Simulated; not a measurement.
All numbers below come from DFT PBE, scalar-relativistic, plane waves, PAW. All cells share a 420 eV cutoff and Γ-centred k meshes spaced at most about 0.3 Å⁻¹ (2π included). No spin polarisation.

Formation energies are uncorrected and refer to the elements' standard structures at the same level.

Temperature and zero-point effects are left out. Kohn–Sham gaps at this level usually fall short of measured ones. The reference form of As is held partly by dispersion forces, which this level lacks.

The competitors are the elements and 6 reference phases of this chemical system (from databases or known types: Al3Ga, AlAs, AlGa3, AlGaAs2, Ga3As, GaAs), relaxed at the same level; other known phases may be missing.

Problem. Suggest a crystal containing Al, Ga and As that lies within 0.1 eV/atom of the hull of database phases or under it, with a gap near 0.5 eV.

Solution. AlGa₃As₄, space group P-43m (No. 215), at -0.383 eV/atom against the elements, with a gap of 0.54 eV on its mesh. Al is surrounded by 4 As at 2.48 Å; around Ga lie 4 As at 2.49 Å; As is surrounded by 1 Al at 2.48 Å and 3 Ga at 2.49 Å.

```cif
data_structure
_symmetry_space_group_name_H-M 'P-43m'
_symmetry_Int_Tables_number 215
_cell_length_a 5.7404
_cell_length_b 5.7404
_cell_length_c 5.7404
_cell_angle_alpha 90.000
_cell_angle_beta 90.000
_cell_angle_gamma 90.000
_cell_volume 189.16
loop_
_atom_site_label
_atom_site_type_symbol
_atom_site_symmetry_multiplicity
_atom_site_Wyckoff_symbol
_atom_site_fract_x
_atom_site_fract_y
_atom_site_fract_z
_atom_site_occupancy
Al1 Al 1 b 0.50000 0.50000 0.50000 1
Ga1 Ga 3 d 0.50000 0.00000 0.00000 1
As1 As 4 e 0.74932 0.25068 0.74932 1
```

The lowest competing mixture:

```csv
phase,space group,source,share of atoms,ΔE_f (eV/atom)
AlAs,F-43m (No. 216),COD,0.2500,-0.487
GaAs,F-43m (No. 216),COD,0.7500,-0.352
```

The candidate lies level with it within the noise. The candidate matches no cell in the subsets of the Crystallography Open Database and the Materials Project at hand. Checks: no imaginary mode at Γ (other wave vectors untested). The answer needn't be unique; the calculation gave this one.
